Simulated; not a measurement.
**Relaxing iron (hcp)**

Computed with DFT, BLYP, plane waves (420 eV) with PAW, scalar-relativistic. (PAW data from PBE, frozen cores regenerated.)

k-point mesh 14×14×8, Fermi-Dirac smearing 0.05 eV, starting moments 2.50 ×2 μB. Cell and atoms relax.

Starting structure:

```
CELL_PARAMETERS angstrom
2.55376 0.00000 0.00000
-1.27688 2.21162 0.00000
0.00000 0.00000 4.17029
ATOMIC_POSITIONS crystal
Fe 0.33333 0.66667 0.25000
Fe 0.66667 0.33333 0.75000
```

Problem. The pressure at the start is 10.9 GPa. By how much does the volume change?

Solution. From 11.78 to 12.53 Å³ per atom, 6.4 %. The final cell has a = 2.544 Å, c = 4.471 Å (c/a = 1.757).

Problem. How much energy does the relaxation gain?

Solution. 47.8 meV per atom.

Problem. Which magnetic state does it end in?

Solution. ferromagnetic, net 2.54 μB per atom; moments 2.57 ×2 μB.

Cost: the BLYP relaxation behind this (2 atoms in its input) took 31 s of wall time on 2 threads (processor not recorded). The program was a development build.
